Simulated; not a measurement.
**Surface calculation: fcc Pt (111), 4 layers**

The slab is cut from the fcc crystal, the stable phase, as relaxed on PAW files (15.66 Å³/atom), with 16 Å of vacuum and a dipole correction:

```
Pt
1.0
     2.80800    0.00000    0.00000
    -1.40400    2.43180    0.00000
     0.00000    0.00000   22.87820
Pt
4
Direct
  0.00000 0.00000 0.34968
  0.33333 0.66667 0.44989
  0.66667 0.33333 0.55011
  0.00000 0.00000 0.65032
```

Level of theory: DFT with PBE, scalar-relativistic, in the program; a Γ-centred 13×13×1 k mesh, Fermi–Dirac smearing of 0.08 eV, no spin polarisation. LAPW: all electrons, basis error target 1 meV/atom; PAW: frozen-core files, cutoff 420 eV.

The bulk energy comes from a cell in the slab's orientation on a 13×13×5 mesh. The surface energy is (E(slab) − N·E(bulk))/2A at zero smearing, the mean of both faces; thin slabs carry quantum-size effects.

Spin–orbit coupling is left out, which matters for the heavy atoms.

As cut, the LAPW slab lies 1.264 eV above 4 atoms of bulk. What surface energy is that?

Over two faces of 6.83 Å² it is 92.5 meV/Å², and times 16.02 J/m² per eV/Å² that gives γ = 1.482 J/m².

What do relaxation and the other method give, and what work function comes out?



```csv
method,γ as cut (J/m²),γ relaxed (J/m²),Φ as cut (eV),Φ relaxed (eV)
LAPW,1.482,1.480,5.67,5.67
PAW,1.483,1.480,5.67,5.67
```

How do the spacings between the planes relax?

From the bottom face up: d12 +0.6 % of 2.293 Å, d23 -0.9 % of 2.293 Å, d34 +0.6 % of 2.293 Å.

What changes if relativity is switched off, at the same positions?

LAPW then gives: no gap, work function 5.16 eV.

A 4f core hole is made on one atom of each kind in every 1×1 cell (PAW hole dataset, neutral cell, valence without spin). What does it cost by layer?

layer 1 71.20 eV, layer 2 71.56 eV. Shifts between layers mean more than the absolute values, and a whole layer of holes screens otherwise than one hole.

In the relaxed 1×1 cell, replace the outer, then the middle Pt by Au, which changes a whole layer. What shift does this Z+1 picture give?

E(outer) − E(middle) = -0.32 eV by LAPW and -0.32 eV by PAW; a positive value puts the surface line at higher binding energy.

Run times: 12 timed runs behind this (inputs of 3 to 4 atoms) needed 5.3 s to 3.3 min of wall time each (median 63 s), on one thread of Intel Xeon 6975P-C (Granite Rapids). Launch command: `dft run input.yaml --threads 1 --pin off --max-ram 3584MiB --backend cpu --events-out ev --progress --plain --runs-dir out`. The hosts were shared, and the program was a development build.
